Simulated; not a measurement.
# (110) slab of diamond, 18.8 Å thick as cut, ended by F

PAW, plane waves, no spin–orbit coupling unless named; atoms relaxed with PBEsol, the curve by HSE06. The curve holds the local part of the PAW potentials, so its shape inside matter depends on the files.

```yaml
crystal:
  lattice:
    - [1.77690, -1.77690, 0.00000]
    - [0.00000, 0.00000, 3.55380]
    - [-24.28692, -24.28692, 0.00000]
  atoms:
    - { symbol: C, position: [0.99927, 0.99863, 0.66471] }
    - { symbol: C, position: [0.99927, 0.99849, 0.51838] }
    - { symbol: C, position: [0.99929, 0.99848, 0.37205] }
    - { symbol: C, position: [0.99924, 0.99122, 0.22740] }
    - { symbol: C, position: [0.99926, 0.25611, 0.77277] }
    - { symbol: C, position: [0.99927, 0.24865, 0.62812] }
    - { symbol: C, position: [0.99930, 0.24857, 0.48180] }
    - { symbol: C, position: [0.99932, 0.24851, 0.33546] }
    - { symbol: C, position: [0.99926, 0.99504, 0.73781] }
    - { symbol: C, position: [0.99926, 0.99853, 0.59154] }
    - { symbol: C, position: [0.99929, 0.99852, 0.44522] }
    - { symbol: C, position: [0.99930, 0.99828, 0.29888] }
    - { symbol: C, position: [0.99927, 0.24895, 0.70129] }
    - { symbol: C, position: [0.99929, 0.24853, 0.55496] }
    - { symbol: C, position: [0.99928, 0.24853, 0.40863] }
    - { symbol: C, position: [0.99940, 0.25225, 0.26236] }
    - { symbol: C, position: [0.49928, 0.49175, 0.77270] }
    - { symbol: C, position: [0.49928, 0.49862, 0.62812] }
    - { symbol: C, position: [0.49928, 0.49855, 0.48180] }
    - { symbol: C, position: [0.49930, 0.49856, 0.33547] }
    - { symbol: C, position: [0.49926, 0.75233, 0.73777] }
    - { symbol: C, position: [0.49928, 0.74857, 0.59154] }
    - { symbol: C, position: [0.49928, 0.74852, 0.44521] }
    - { symbol: C, position: [0.49932, 0.74872, 0.29890] }
    - { symbol: C, position: [0.49926, 0.49851, 0.70126] }
    - { symbol: C, position: [0.49928, 0.49851, 0.55496] }
    - { symbol: C, position: [0.49931, 0.49851, 0.40863] }
    - { symbol: C, position: [0.49937, 0.49497, 0.26240] }
    - { symbol: C, position: [0.49927, 0.74863, 0.66470] }
    - { symbol: C, position: [0.49929, 0.74853, 0.51838] }
    - { symbol: C, position: [0.49929, 0.74853, 0.37205] }
    - { symbol: C, position: [0.49925, 0.75556, 0.22747] }
    - { symbol: F, position: [0.99845, 0.13148, 0.19113] }
    - { symbol: F, position: [0.99937, 0.11602, 0.80905] }
    - { symbol: F, position: [0.49937, 0.63489, 0.80882] }
    - { symbol: F, position: [0.49845, 0.61258, 0.19133] }
```

Planar mean of the electrostatic potential energy along the normal, from the vacuum level:

```tsv
z (Å)	v (eV)
0.00	0.00
0.29	0.00
0.72	0.00
1.00	0.00
1.29	0.00
1.72	0.00
2.00	0.00
2.29	0.00
2.72	0.00
3.01	0.00
3.29	0.00
3.72	0.00
4.01	0.00
4.29	0.00
4.72	-0.01
5.01	-0.04
5.30	-0.13
5.72	-0.80
6.01	-4.66
6.44	-14.23
6.73	-15.69
7.01	-12.96
7.44	-17.08
7.73	-23.82
8.01	-22.08
8.44	-15.03
8.73	-20.66
9.02	-24.71
9.45	-16.67
9.73	-14.71
10.02	-21.30
10.45	-22.77
10.73	-15.92
11.02	-15.23
11.45	-24.37
11.74	-22.11
12.02	-15.28
12.45	-19.32
12.74	-24.59
13.02	-21.40
13.45	-14.17
13.74	-20.12
14.02	-24.70
14.45	-17.03
14.74	-14.48
15.03	-20.91
15.46	-23.10
15.74	-16.29
16.03	-14.93
16.46	-24.20
16.74	-22.48
17.17	-14.00
17.46	-18.89
17.75	-24.49
18.18	-18.23
18.46	-14.06
18.75	-19.69
19.18	-23.88
19.46	-17.44
19.75	-14.29
20.18	-23.54
20.47	-23.40
20.75	-16.68
21.18	-17.66
21.47	-24.00
21.75	-22.82
22.18	-14.02
22.47	-18.45
22.75	-24.34
23.18	-18.67
23.47	-14.01
23.76	-19.27
24.19	-24.08
24.47	-17.84
24.76	-14.17
25.19	-23.28
25.47	-23.69
25.76	-17.36
26.19	-18.69
26.48	-24.06
26.76	-21.31
27.19	-11.51
27.48	-14.63
27.76	-15.46
28.19	-8.68
28.48	-1.75
28.91	-0.24
29.19	-0.06
29.48	-0.02
29.91	-0.01
30.20	0.00
30.48	0.00
30.91	0.00
31.20	0.00
31.48	0.00
31.91	0.00
32.20	0.00
32.49	0.00
32.92	0.00
33.20	0.00
33.49	0.00
33.92	0.00
34.20	0.00
```

(1) How far below the vacuum level do the top filled and the lowest empty level lie, by each functional?

Results:

(1) PBEsol: 7.80 and 3.63 eV (gap 4.17 eV, a 6×4×1 mesh); HSE06: 8.84 and 3.27 eV (gap 5.57 eV, a 4×3×1 mesh). Either level can be a surface state and not a band edge of the crystal.

Timing: 4 timed runs behind this (inputs of 2 to 36 atoms) needed 2 s to 1.7 min of wall time each, on 7 to 8 threads of Arm Neoverse V2, plus one NVIDIA GB300 GPU for 2 of the runs. For example: PBEsol single point (2 atoms), 2 s on one NVIDIA GB300 GPU, with 8 threads; HSE06 single point (2 runs, 2 to 36 atoms), 48 s to 1.7 min each on 7 to 8 threads, plus one NVIDIA GB300 GPU for one of the runs. Each time covers all that its run computed. The hosts were shared with other jobs. The program was a development build.
